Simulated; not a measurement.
# Structure search for Zr3SiF2

Level of theory: DFT PBE, scalar-relativistic, plane waves, PAW. All cells share a 420 eV cutoff and Γ-centred k meshes spaced at most about 0.3 Å⁻¹ (about 0.25 or finer for metals, 2π included). Spin is collinear in cells that carry moments; the others ran without spin or lost their moments.

Energies over the elements count from the elements' standard structures at the same level (F₂ as a molecule), with no fitted energy shifts.

These are static total energies at zero pressure. The comparison covers the computed candidates alone. Another magnetic order may lie lower.

Invented guesses were relaxed alike, and ends that match in structure, energy and magnetic state were merged. ΔE counts from the first row. Coordination counts F atoms around Si and Zr (those within 1.25 times the shortest such distance or 1.15 times the sum of covalent radii; a plus sign parts nearer from farther groups; the shortest distance is added where it is long for a bond; a slash parts the counts of unlike sites). The ends were matched against large subsets of the Crystallography Open Database and the Materials Project, so a missing match doesn't prove that a structure is unreported.

```tsv
#	reached from	type and space group	atoms	Å³/atom	coordination	ΔE (meV/atom)	gap on mesh (eV)	moments	in databases
1	Ti3NbAl2 type (P-3m1)	P-3m1 (No. 164)	6	17.1	Zr 1/6, Si 12 from 4.1 Å	0	0.00	none	no match
2	Hf2Cr3Si type (P6_3/mmc)	P6_3/mmc (No. 194)	12	22.9	Zr 2, Si 6 from 3.7 Å	385	0.00	none	no match
3	Zr2Al3Zn type (R-3m)	R-3m (No. 166)	6	22.7	Zr 2, Si 2+6 from 3.3 Å	453	0.00	none	no match
4	SmSi2Rh3 type (P6/mmm)	P6/mmm (No. 191)	6	16.9	Zr 4, Si 6 from 3.3 Å	698	0.00	none	no match
5	random cell	P6/mmm (No. 191)	6	19.7	Zr 2/12 from 3.9 Å, Si 6 from 3.1 Å	791	0.00	none	no match
6	random cell	P4/mmm (No. 123)	6	27.5	Zr 4/4 from 3.7 Å, Si 4 from 2.2 Å	1822	0.00	parallel, 0.4 μB	no match
```

The lowest: Space group P-3m1 (No. 164), trigonal, a = 4.121 Å, c = 6.957 Å. Zr on a site of symmetry 3m is surrounded by 1 F at 2.22 Å and 3 Si at 2.63 Å; around Zr on a site of symmetry -3m lie 6 F at 2.38 Å; Si has 6 Zr at 2.63 Å; around F lie 1 Zr at 2.22 Å, 3 Zr at 2.38 Å and 3 F at 2.39 Å. Its energy over the elements is −1.46 eV/atom. Whether it is stable depends on the other phases of the system, which aren't compared here. An observed structure of this formula, if there is one, may be missing.

Space group P-3m1 (No. 164). a = 4.121 Å, b = 4.121 Å, c = 6.957 Å, α = 90.00°, β = 90.00°, γ = 120.00°
```
atom  site  symmetry       x       y       z
  Zr    2d       3m.  0.3333  0.6667  0.6622
  Zr    1a      -3m.  0.0000  0.0000  0.0000
  Si    1b      -3m.  0.0000  0.0000  0.5000
   F    2d       3m.  0.3333  0.6667  0.9811
```

The second: Space group P6_3/mmc (No. 194), hexagonal, a = 6.383 Å, c = 7.785 Å. Zr has 2 F at 2.28 Å, 2 Si at 2.64 Å and 2 Zr at 3.09 Å; Si has 6 Zr at 2.64 Å; around F lie 3 Zr at 2.28 Å and 1 F at 2.52 Å. The shortest distance is 2.22 Å (Zr–F) in the first and 2.28 Å (Zr–F) in the second. Cells relaxed within their symmetry can be saddle points. Some candidate types were left out of the draw beforehand, so a known form may be missing.
